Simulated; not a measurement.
# Tc chain started as a zigzag, moments started antiparallel: one chain at several levels of theory

Aim: how far do the period, the moment and the conductance of the Tc chain started as a zigzag, moments started antiparallel depend on the functional, the datasets and spin-orbit coupling, and at what cost?

Method: DFT PBE, plane waves, PAW; relaxation of a chain's period, in the first sound run; inputs show where later runs differ.

Most raw output is cut from this account.

In doubt: warnings of the run leave room for a lower electronic state (step 2), so energies may not be the lowest and differences between runs may mislead.

**1. Starting point**

The cell holds 2 atoms: 2 Tc. Its edges and angles: a = 9.000 Å, b = 7.500 Å, c = 4.932 Å, α = 90.0°, β = 90.0°, γ = 90.0°. Vacuum lies along a and b. The structure's axis is c.

As a file:

```cif
data_structure
_symmetry_space_group_name_H-M 'P 1'
_symmetry_Int_Tables_number 1
_cell_length_a 9.0000
_cell_length_b 7.5000
_cell_length_c 4.9321
_cell_angle_alpha 90.000
_cell_angle_beta 90.000
_cell_angle_gamma 90.000
_cell_volume 332.92
loop_
_atom_site_label
_atom_site_type_symbol
_atom_site_fract_x
_atom_site_fract_y
_atom_site_fract_z
_atom_site_occupancy
Tc1 Tc 0.42715 0.50000 0.00000 1
Tc2 Tc 0.57285 0.50000 0.50000 1
```

**2. Relaxing the period, level PBE, cutoff 500 eV**

Band widths follow the bond lengths, so the chain is relaxed first. The atoms and the third cell vector are free; the box across stays fixed as vacuum. Moments are seeded so that a magnetic state can form if it lies lower. A Fermi-Dirac smearing is set since the result may be a metal. The pressure printed is a third of the stress's trace over the whole box, vacuum included; only the stress along the axis is relaxed.

input.yaml reads:

```yaml
crystal:
  lattice:
    - [9.0, 0.0, 0.0]
    - [0.0, 7.5, 0.0]
    - [0.0, 0.0, 4.9321452537]
  atoms:
    - { symbol: Tc, position: [0.427153663, 0.5, 0.0], spin: 2.0 }
    - { symbol: Tc, position: [0.572846337, 0.5, 0.5], spin: -2.0 }
magnetization:
  spin_polarized: true
kpoints:
  mp_grid: { grid: [1, 1, 17] }
scf:
  occupations: { method: fermi_dirac, width: 0.05 }
hamiltonian:
  xc: pbe
relax:
  cell: { fix: [a, b, alpha, beta, gamma] }
  max_steps: 60
```

Run with:

```console
> dft run input.yaml --threads 4 --pin off --max-ram 8192MiB --backend cpu --events-out ev --progress --plain --runs-dir out
```

The job ended after 2.1 min (4 threads of Intel Xeon Platinum 8488C (Sapphire Rapids), shared host; peak memory 0.77 GiB; 5.2 min of CPU time).

Step by step:

```
step  energy less that of the first step (eV)  largest force component (eV/Å)  pressure (GPa)  volume (Å³)
   1                                   0.0000                          1.3621           -1.83       332.92
   2                                  -0.8963                          1.0876           -1.72       316.40
   3                                  -1.5464                          0.1753           -0.65       300.74
   4                                  -1.6954                          0.0696           -1.13       290.22
   5                                  -1.9813                          1.2612           -0.51       273.62
   6                                  -2.6019                          0.5318           -2.56       266.06
   7                                  -3.1112                          0.9539           -1.95       249.82
   8                                  -2.8171                          5.5463            3.22       233.36
   9                                  -3.2971                          0.3683           -1.09       241.59
  10                                  -3.3780                          0.4340           -0.21       233.27
  11                                  -3.4220                          0.2503           -0.20       221.74
  12                                  -3.4267                          0.0339           -0.09       224.05
  13                                  -3.4270                          0.0344           -0.12       225.75
  14                                  -3.4272                          0.0047           -0.11       225.06
 15*                                  -3.4261                          0.0038           -0.11       225.06
```

Relaxation steps marked * repeat the geometry before them on a plane-wave basis chosen anew for their cell, so energy and pressure can jump there. Relaxation step 8 was tried and not accepted.

The run keeps the 4 symmetry operations that it works with, so distortions that break them were not tested.

```
cell as run  before  after   change
      c (Å)   4.932  3.334  -32.4 %
```

The atoms that moved most (Å, along periodic axes as changes of fractional coordinates times the final cell, across vacuum about the mean position):

```
atom      dx     dy     dz  length
 Tc1  -0.047  0.000  0.000   0.047
 Tc2   0.047  0.000  0.000   0.047
```

Final coordinates:

```xyz
2
Lattice="9.0000 0.0000 0.0000 0.0000 7.5000 0.0000 0.0000 0.0000 3.3343" Properties=species:S:1:pos:R:3
Tc    3.7972    3.7500    0.0000
Tc    5.2028    3.7500    1.6671
```

Numbers from this step:

| Quantity | Value |
| --- | --- |
| energy at zero smearing | -10789.6428 eV |
| cell length along the wire | 3.334 Å |

The cell's length comes to 3.334 Å with no moment. That is -32 % against the start, more than a small adjustment.

The cell shrank by 32.4 % in its periodic edges. From the first step to the last the energy fell by 3.426 eV, across changes of basis, and the largest move was 0.047 Å (Tc1 and 1 other atom alike).

**3. Bands of the perfect wire, level PBE, k-mesh 1×1×24**

This step: DFT PBE, plane waves, PAW; channels and complex bands of a perfect chain.

At the relaxed period the Bloch states of the perfect chain are found at each energy: those that move forward count the open channels, and those that decay describe how a disturbance dies away inside the wire itself. An energy step of 0.035 eV is under the 0.039 eV that the program asks for its thermal average at 300 K.

input.yaml reads:

```yaml
crystal:
  lattice:
    - [9.0, 0.0, 0.0]
    - [0.0, 7.5, 0.0]
    - [0.0, 0.0, 3.334278091]
  atoms:
    - { symbol: Tc, position: [0.42190646, 0.5, 0.0] }
    - { symbol: Tc, position: [0.57809354, 0.5, 0.5] }
kpoints:
  mp_grid: { grid: [1, 1, 24] }
  band_path: { path: ["Γ", Z], npoints: 60 }
scf:
  occupations: { method: fermi_dirac, width: 0.05 }
hamiltonian:
  xc: pbe
output:
  transmission:
    e_range: [-2, 2]
    de: 0.035
    kmesh: [1, 1]
    reduced_basis: true
    leads: [[0, 0]]
  dos: { projected: true, e_range: [-6, 4] }
  write_potential: true
  write_density: true
  volumetric_format: npy
  elf: true
```

Elapsed: 44 s, on 4 threads; peak memory 0.88 GiB.

Numbers from this step:

```
energy at zero smearing                                  : -10789.6459 eV
channels at the energy nearest the Fermi level, one spin : 3
conductance of the lead as this run defines it           : 3.000 G₀
band gap                                                 : 0 eV
```

Table of open channels of the lead, one spin by energy, zero at the Fermi level:

```
energy (eV)  open channels of the lead, one spin
      -2.00                                    2
      -1.90                                    2
      -1.79                                    2
      -1.69                                    2
      -1.58                                    2
      -1.48                                    2
      -1.37                                    2
      -1.23                                    2
      -1.12                                    2
      -1.02                                    2
      -0.92                                    0
      -0.81                                    0
      -0.70                                    0
      -0.60                                    1
      -0.49                                    3
      -0.39                                    3
      -0.28                                    3
      -0.18                                    3
      -0.07                                    3
      -0.01                                    3
       0.07                                    3
       0.17                                    3
       0.28                                    3
       0.38                                    4
       0.48                                    2
       0.59                                    3
       0.69                                    5
       0.80                                    5
       0.91                                    5
       1.01                                    3
       1.11                                    2
       1.22                                    2
       1.36                                    1
       1.47                                    1
       1.57                                    3
       1.68                                    4
       1.78                                    4
       1.89                                    4
       1.99                                    4
```

The slowest values at each energy, most degenerate partners merged, listed up to 1.5 1/Å. Im kz of the slowest decaying states against energy, zero at the Fermi level:

```
energy (eV)  decay 1 (Å⁻¹)  decay 2 (Å⁻¹)  decay 3 (Å⁻¹)  decay 4 (Å⁻¹)
     -2.000          0.181          0.230          0.333          0.601
     -1.790          0.209          0.243          0.445          0.577
     -1.615          0.222          0.245          0.556          0.598
     -1.405          0.225          0.236          0.529          0.596
     -1.195          0.217          0.219          0.500          0.587
     -0.985          0.181          0.225          0.469          0.573
     -0.810         0.0552          0.132          0.234          0.440
     -0.600         0.0261          0.233          0.402          0.534
     -0.390          0.211          0.359          0.504          0.780
     -0.215          0.178          0.318          0.474          0.748
     -0.005          0.184          0.258          0.429          0.707
      0.205          0.176          0.193          0.370          0.661
      0.415          0.195          0.287          0.611          0.754
      0.590          0.168          0.192          0.469          0.538
      0.800          0.182          0.492          0.608          0.971
      1.010          0.164          0.164          0.387          0.666
      1.185          0.138          0.244          0.283          0.701
      1.395         0.0496         0.0795          0.286          0.365
      1.605          0.303          0.422          0.763          0.845
      1.815          0.314          0.465          0.786          0.808
```

The electronic bands at the labelled points (eV, zero at the Fermi level):

```
  point  band 12  band 13  band 14  band 15  band 16  band 17  band 18  band 19
      Γ    -2.57    -2.33    -2.31    -0.65     0.37     0.53     1.10     1.26
halfway    -2.84    -2.73    -1.74     0.27     0.32     0.39     0.67     1.61
      Z    -3.13    -1.33    -1.33    -0.21    -0.21     0.93     0.93     2.28
```

Electrostatic potential energy in the ca plane at fractional y = 0.500, with atoms of Tc within 0.2 Å of it. With pseudopotentials it is smooth inside the atoms' cores, unlike the true potential.

Values in eV, 24 rows by 14 columns, each cell a mean:
```
   3    3    3    3    3    3    3    3    3    3    3    3    3    3
   3    3    3    3    3    3    3    3    3    3    3    3    3    3
   3    3    3    3    3    3    3    3    3    3    3    3    3    3
   3    3    3    3    3    3    3    3    3    3    3    3    3    3
   3    3    3    3    2    2    2    2    2    2    2    3    3    3
   3    3    2    2    1    1    1    1    1    1    2    2    2    3
   2    2    1    0   -1   -3   -4   -4   -4   -2   -1    1    2    2
   2    1    0   -3   -7  -13  -19  -21  -18  -12   -6   -2    0    1
   1    0   -3   -9  -24  -56  -86  -97  -83  -48  -20   -8   -2    0
   0   -1   -5  -15  -48 -103 -127 -128 -126  -93  -40  -14   -4   -1
  -5   -6   -8  -15  -42  -94 -122 -127 -121  -83  -35  -14   -7   -6
 -37  -30  -20  -15  -20  -40  -62  -71  -60  -35  -18  -15  -21  -32
-112  -96  -62  -28  -13  -11  -13  -14  -12  -11  -15  -33  -68 -101
-128 -126  -97  -44  -14   -5   -2   -2   -2   -6  -18  -51 -106 -127
-123 -110  -74  -33  -11   -3    0    1    0   -4  -14  -38  -81 -114
 -50  -41  -25  -12   -5   -1    1    2    1   -1   -6  -14  -27  -43
  -9   -8   -5   -3   -1    1    2    2    2    1   -1   -3   -6   -8
  -1   -1    0    1    1    2    2    3    2    2    1    1    0   -1
   2    2    2    2    2    3    3    3    3    3    2    2    2    2
   2    3    3    3    3    3    3    3    3    3    3    3    3    3
   3    3    3    3    3    3    3    3    3    3    3    3    3    3
   3    3    3    3    3    3    3    3    3    3    3    3    3    3
   3    3    3    3    3    3    3    3    3    3    3    3    3    3
   3    3    3    3    3    3    3    3    3    3    3    3    3    3
```
Columns run along c (3.3 Å; values clipped at the 3rd and 97th percentile), rows up along a (9.0 Å). Atoms in or near the plane, at fractional coordinates: Tc at (0.00, 0.42), Tc at (0.50, 0.58).

Valence density in the ca plane at fractional y = 0.500, with atoms of Tc within 0.2 Å of it. It is the smooth field of the valence electrons, not physical close to the nuclei.

Ten even steps from '_' (0.0 e/Å³) to '@' (7.4 e/Å³), each cell a mean:
```
__________________________________
__________________________________
__________________________________
__________________________________
__________________________________
__________________________________
__________________________________
______________........____________
__________..==**####**==..________
________..--##@@@@@@@@##--..______
________..--**@@@@@@@@**--..______
--::::......--==++++==--......::::
%%%%**--....................--**%%
%%@@@@++::..____________..::++@@@@
@@@@##==..________________..==##@@
==--::..____________________..::--
__________________________________
__________________________________
__________________________________
__________________________________
__________________________________
__________________________________
__________________________________
__________________________________
```
Columns run along c (3.3 Å), rows up along a (9.0 Å). Atoms in or near the plane, at fractional coordinates: Tc at (0.00, 0.42), Tc at (0.50, 0.58).

ELF in the ca plane at fractional y = 0.500, with atoms of Tc within 0.2 Å of it. It is the smooth field of the valence electrons, not physical close to the nuclei.

Values, 24 rows by 14 columns, each cell a mean:
```
0.00 0.00 0.00 0.00 0.00 0.00 0.00 0.00 0.00 0.00 0.00 0.00 0.00 0.00
0.00 0.00 0.00 0.01 0.01 0.01 0.01 0.01 0.01 0.01 0.01 0.01 0.00 0.00
0.01 0.01 0.01 0.02 0.02 0.03 0.04 0.04 0.04 0.03 0.02 0.02 0.01 0.01
0.02 0.02 0.03 0.04 0.05 0.07 0.08 0.08 0.08 0.07 0.05 0.04 0.03 0.02
0.05 0.05 0.07 0.08 0.10 0.12 0.13 0.13 0.12 0.12 0.10 0.08 0.06 0.05
0.11 0.11 0.12 0.14 0.15 0.16 0.17 0.17 0.17 0.16 0.15 0.13 0.12 0.11
0.19 0.18 0.17 0.17 0.19 0.21 0.22 0.23 0.22 0.21 0.19 0.17 0.17 0.18
0.25 0.22 0.18 0.20 0.29 0.41 0.48 0.50 0.47 0.39 0.27 0.19 0.18 0.22
0.32 0.25 0.19 0.27 0.54 0.73 0.74 0.71 0.74 0.71 0.48 0.25 0.20 0.27
0.41 0.34 0.25 0.33 0.63 0.72 0.48 0.30 0.54 0.73 0.57 0.31 0.26 0.36
0.38 0.37 0.33 0.35 0.57 0.70 0.58 0.47 0.61 0.70 0.52 0.34 0.34 0.37
0.52 0.50 0.43 0.37 0.42 0.57 0.63 0.64 0.63 0.54 0.40 0.37 0.45 0.51
0.63 0.68 0.65 0.48 0.35 0.37 0.39 0.40 0.39 0.36 0.36 0.51 0.66 0.67
0.24 0.52 0.70 0.57 0.31 0.30 0.38 0.41 0.38 0.29 0.35 0.61 0.70 0.47
0.54 0.68 0.74 0.56 0.27 0.22 0.31 0.36 0.29 0.21 0.32 0.60 0.75 0.66
0.67 0.65 0.56 0.37 0.21 0.19 0.24 0.28 0.23 0.18 0.24 0.41 0.58 0.66
0.31 0.29 0.26 0.22 0.18 0.18 0.20 0.22 0.20 0.18 0.18 0.22 0.27 0.30
0.18 0.18 0.18 0.17 0.16 0.15 0.14 0.14 0.14 0.15 0.16 0.17 0.18 0.18
0.15 0.15 0.14 0.12 0.11 0.09 0.08 0.07 0.08 0.09 0.11 0.13 0.14 0.15
0.10 0.10 0.09 0.07 0.06 0.04 0.03 0.03 0.03 0.04 0.06 0.08 0.09 0.10
0.06 0.05 0.04 0.03 0.02 0.02 0.01 0.01 0.01 0.02 0.03 0.04 0.05 0.05
0.02 0.02 0.02 0.01 0.01 0.01 0.01 0.00 0.01 0.01 0.01 0.01 0.02 0.02
0.01 0.01 0.01 0.00 0.00 0.00 0.00 0.00 0.00 0.00 0.00 0.00 0.01 0.01
0.00 0.00 0.00 0.00 0.00 0.00 0.00 0.00 0.00 0.00 0.00 0.00 0.00 0.00
```
Columns run along c (3.3 Å), rows up along a (9.0 Å). Atoms in or near the plane, at fractional coordinates: Tc at (0.00, 0.42), Tc at (0.50, 0.58).

By hand: the program gives 3.4436 × 10^14 S/m² over the cell's cross-section of 67.50 Å² = 6.750 × 10^-19 m², so one cell conducts 2.324 × 10^-4 S. Divided by G0 = 2e²/h = 7.748 × 10^-5 S this is 3.00 G0, a resistance of 4.30 kΩ.

At the computed energy nearest the Fermi level there are 3 channels a spin, and the thermal average gives 3.00 G₀.

**4. Relaxing the period**

This step: DFT LDA, plane waves, PAW; relaxation of a chain's period.

The relaxation is repeated under another functional. LDA has no gradient terms and tends to overbind, so it marks the short end of the likely bond lengths.

input.yaml reads:

```yaml
crystal:
  lattice:
    - [9.0, 0.0, 0.0]
    - [0.0, 7.5, 0.0]
    - [0.0, 0.0, 4.9321452537]
  atoms:
    - { symbol: Tc, position: [0.427153663, 0.5, 0.0], spin: 2.0 }
    - { symbol: Tc, position: [0.572846337, 0.5, 0.5], spin: -2.0 }
magnetization:
  spin_polarized: true
kpoints:
  mp_grid: { grid: [1, 1, 17] }
scf:
  occupations: { method: fermi_dirac, width: 0.05 }
hamiltonian:
  xc: lda
relax:
  cell: { fix: [a, b, alpha, beta, gamma] }
  max_steps: 60
```

The job ended after 90 s (4 threads; peak memory 0.73 GiB).

The steps of the relaxation:

```
step  energy less that of the first step (eV)  largest force component (eV/Å)  pressure (GPa)  volume (Å³)
   1                                   0.0000                          1.8402           -2.55       332.92
   2                                  -1.1909                          1.5622           -2.63       319.88
   3                                  -2.3353                          0.6470           -1.87       304.11
   4                                  -2.7654                          0.2577           -0.63       287.75
   5                                  -3.1257                          2.5419            0.60       271.61
   6                                  -3.4838                          0.3535           -2.00       271.50
   7                                  -4.2744                          0.7920           -1.85       254.86
   8                                  -4.3084                          3.8467           -3.55       238.61
   9                                  -4.8562                          0.0248           -0.73       228.50
  10                                  -4.8995                          0.4869            0.22       219.10
  11                                  -4.9040                          0.0229           -0.18       219.12
  12                                  -4.9047                          0.0030           -0.15       218.38
  13                                  -4.9059                          0.0731           -0.12       214.86
  14                                  -4.9057                          0.0330           -0.10       216.79
  15                                  -4.9061                          0.0008           -0.10       215.71
 16*                                  -4.9047                          0.0007           -0.11       215.71
```

Relaxation steps marked * repeat the geometry before them on a plane-wave basis chosen anew for their cell, so energy and pressure can jump there. Relaxation step 14 was tried and not accepted.

Forces are held to the 4 operations that the run works with; a distortion that breaks them can't arise in this run.

```
cell as run  before  after   change
      c (Å)   4.932  3.196  -35.2 %
```

The atoms that moved most (Å, along periodic axes as changes of fractional coordinates times the final cell, across vacuum about the mean position):

```
atom      dx     dy     dz  length
 Tc1  -0.062  0.000  0.000   0.062
 Tc2   0.062  0.000  0.000   0.062
```

Final coordinates:

```
Tc
1.0
     9.00000    0.00000    0.00000
     0.00000    7.50000    0.00000
     0.00000    0.00000    3.19574
Tc
2
Cartesian
  3.7821 3.7500 0.0000
  5.2179 3.7500 1.5979
```

The cell's length comes to 3.196 Å, -4.2 % against the first run, with no moment. That is -35 % against the start, more than a small adjustment.

**5. Bands of the perfect wire, level LDA, k-mesh 1×1×26**

This step: DFT LDA, plane waves, PAW; channels and complex bands of a perfect chain.

The channels are counted again under LDA, at the period that it gave.

input.yaml reads:

```yaml
crystal:
  lattice:
    - [9.0, 0.0, 0.0]
    - [0.0, 7.5, 0.0]
    - [0.0, 0.0, 3.1957351869]
  atoms:
    - { symbol: Tc, position: [0.420233931, 0.5, 0.0] }
    - { symbol: Tc, position: [0.579766069, 0.5, 0.5] }
kpoints:
  mp_grid: { grid: [1, 1, 26] }
  band_path: { path: ["Γ", Z], npoints: 60 }
scf:
  occupations: { method: fermi_dirac, width: 0.05 }
hamiltonian:
  xc: lda
output:
  transmission:
    e_range: [-2, 2]
    de: 0.035
    kmesh: [1, 1]
    reduced_basis: true
    leads: [[0, 0]]
  dos: { projected: true, e_range: [-6, 4] }
```

It took 44 s on 4 threads; peak memory 0.86 GiB; 1.8 min of CPU time.

At the computed energy nearest the Fermi level there are 3 channels a spin, and the thermal average gives 3.04 G₀.

(Continued in part 2 of 3.)

[Logs are printed without paths, hosts, clocks, repeated set-up lines and the standing remarks that a program may print on its own settings, such as how far it seeks lower states.]

[Hosts, paths, dates, database ids (printed as entryN), source tags and the programs' standing remarks are cut or masked in the printed files.]
